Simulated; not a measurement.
# Li2As: before and after

The calculation used DFT PBE, scalar-relativistic, plane waves, PAW. All cells share a 420 eV cutoff and Γ-centred k meshes spaced at most 0.3 Å⁻¹ (0.19 for metals, 2π included).

The start was the cubic Laves (C15) type (Fd-3m, No. 227), relaxed within its symmetry. A cell of 6 atoms (1 times the primitive one) was then disturbed at random, relaxed without symmetry and relaxed once more on a fine mesh. For metals, differences of a few meV/atom aren't resolved.

Before:

```
Li As
1.0
     0.00000    3.60727    3.60727
     3.60727    0.00000    3.60727
     3.60727    3.60727    0.00000
Li As
4 2
Direct
  0.12500 0.12500 0.12500
  0.62500 0.12500 0.12500
  0.12500 0.12500 0.62500
  0.12500 0.62500 0.12500
  0.50000 0.50000 0.50000
  0.75000 0.75000 0.75000
```

After:

```
Li As
1.0
     3.89428   -2.26718    0.00000
     3.89428    2.26718    0.00000
    -2.62341    0.00000    5.63104
Li As
4 2
Direct
  0.21347 0.21347 0.84455
  0.78653 0.78653 0.15545
  0.17547 0.17547 0.34188
  0.82453 0.82453 0.65812
  0.49161 0.49161 0.28629
  0.50839 0.50839 0.71371
```

Q: Is this a distortion of the same structure or a reconstruction, and what lowers the energy?

A: A reconstruction, from Fd-3m (No. 227) to C2/m (No. 12). Each Li has on average 7 Li contacts in place of 6, longer on average (2.55 → 2.92 Å); As–Li bonds form, at 2.63 Å where the closest pair was 2.99 Å apart; As–As bonds form, at 2.60 Å where the closest pair was 3.12 Å apart.

Q: What does it gain?

A: 511 meV/atom, with the volume going from 15.65 to 16.57 Å³/atom. Against the elements the energy goes from -0.12 to -0.63 eV/atom.

Cost: 4 runs of about 9.8 core-minutes in all, on Intel Xeon 6975P-C (Granite Rapids) (shared hosts).